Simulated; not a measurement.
# LaSb in the rocksalt structure

**The experiment.** The Crystallography Open Database holds a cell as deposited of cubic LaSb (space group Fm-3m), temperature not stated (1990): a = 6.490 Å, 34.17 Å³/atom.

Computed with an electronic-structure code (plane waves, PAW, 420 eV cutoff): PBE, scalar-relativistic, no spin polarisation, Γ-centred 10×10×10 mesh, 0.05 eV Gaussian smearing; PAW files: the program's generated set soft_2.

```cif
data_structure
_symmetry_space_group_name_H-M 'Fm-3m'
_symmetry_Int_Tables_number 225
_cell_length_a 6.5490
_cell_length_b 6.5490
_cell_length_c 6.5490
_cell_angle_alpha 90.000
_cell_angle_beta 90.000
_cell_angle_gamma 90.000
_cell_volume 280.89
loop_
_atom_site_label
_atom_site_type_symbol
_atom_site_symmetry_multiplicity
_atom_site_Wyckoff_symbol
_atom_site_fract_x
_atom_site_fract_y
_atom_site_fract_z
_atom_site_occupancy
La1 La 4 b 0.50000 0.00000 0.00000 1
Sb1 Sb 4 a 0.00000 0.00000 0.00000 1
```

The start was a prototype's sites filled with these elements; the Crystallography Open Database holds the compound in this structure.

The cell above was scaled in volume, its shape and atoms being fixed by the lattice's symmetry. Energies are counted from the cell above.

The cell is relaxed to zero pressure at this level.

```tsv
V (Å³/atom)	ΔE (meV/atom)	P (GPa)
33.18	19.0	3.3
33.71	9.8	2.3
34.41	2.4	1.1
35.11	0.0	0.0
35.81	2.2	-1.0
36.52	8.6	-1.9
37.57	?	?
38.62	48.2	-4.1
```

Question: Fill in the withheld row.

Answer: ΔE (meV/atom): 24.8, P (GPa): -3.0.

Question: What do the points give for the equilibrium volume, the bulk modulus and its pressure derivative (third-order Birch–Murnaghan)?

Answer: V0 = 35.11 Å³/atom, B0 = 52 GPa, B0′ = 4.4.

B0·V0 = 52.0 GPa × 35.11 Å³ = 11.40 eV/atom sets the scale: near the minimum ΔE ≈ ½ B0 V0 x², with x = V/V0 − 1, and a pressure of 0.5 GPa squeezes the volume by about 1 %. At the ends of the curve: x = −5.5 % predicts 17.2 meV/atom and the run gives 19.0; x = +10.0 % predicts 57.1 meV/atom and the run gives 48.2. Compression costs more and expansion less than the parabola says, since the crystal stiffens as it shrinks; B0′ measures that.

**Against experiment.** PBE gives 6.549 Å and 35.11 Å³/atom, +2.8 % in volume (+0.9 % in length) from the database's cell. PBE usually overestimates volumes by a few per cent.

These numbers lack spin–orbit coupling. The run is a metal.

Cost: 8 of the runs behind this (PBE single point; inputs of 2 atoms) took 3.2 to 20 s of wall time each (median 4.4 s), on 2 threads of Arm Neoverse N1. Launch command: `dft run input.yaml --threads 2 --pin off --max-ram 3072MiB --backend cpu --events-out ev --progress --plain --runs-dir out`. The hosts were shared with other jobs. The program was a development build.
